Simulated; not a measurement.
Crystal: MoP.

```xyz
2
Lattice="0.0000 2.6527 2.6527 2.6527 0.0000 2.6527 2.6527 2.6527 0.0000" Properties=species:S:1:pos:R:3 pbc="T T T"
Mo    2.6527    2.6527    2.6527
P     0.0000    0.0000    0.0000
```

The cell was built by a generator and needn't be a form met in nature.

- Program: an electronic-structure code
- Task: relaxation of cell and atoms
- Functional: PBEsol0
- Potentials or basis: built-in PAW
- Cutoff: 420 eV (not typed: the program's choice for these potentials)
- k mesh: 5 × 5 × 5
- Occupations: fermi-dirac, width 0.05 eV
- Spin: no spin polarisation

At the start: volume 18.67 Å³/atom.

Question: Where does the relaxation end?

Answer: It ends after 6 steps and the volume is 14.43 Å³/atom (-22.7 %); space group Fm-3m (No. 225, to 0.05 Å).

The path:
```tsv
step	energy change (eV)	largest force (eV/Å)	volume (Å³)
1	0.0000	0.0000	37.33
2	-0.8913	0.0000	32.13
3	-1.0532	0.0000	27.45
4	-1.1040	0.0000	29.14
5	-1.1060	0.0000	28.85
6	-1.1049	0.0000	28.85
```

Final structure:
```
CELL_PARAMETERS angstrom
0.00000 2.43433 2.43433
2.43433 0.00000 2.43433
2.43433 2.43433 0.00000
ATOMIC_POSITIONS crystal
Mo 0.50000 0.50000 0.50000
P 0.00000 0.00000 0.00000
```

Caveat: the k mesh is coarse (spacing up to 0.41 Å⁻¹), so the values aren't converged, least of all with exact exchange; the volume moved by over 15 %; the plane-wave basis is chosen anew once the cell has moved, so the energies of steps on either side of that aren't comparable; the PAW data sets come from PBE, with cores solved anew for the run's functional, which leaves a small shift of forces and pressure.

Cost: a run of the PBEsol0 cell relaxation behind this (2 atoms in its input) took 87 s of wall time on 2 threads of Intel Xeon Platinum 8259CL (Skylake/Cascade Lake), with a peak memory of 0.85 GiB. Launch command: `dft run input.yaml --threads 2 --pin off --max-ram 5632MiB --backend cpu --events-out ev --progress --plain --runs-dir out`. The host was shared, and the program was a development build.
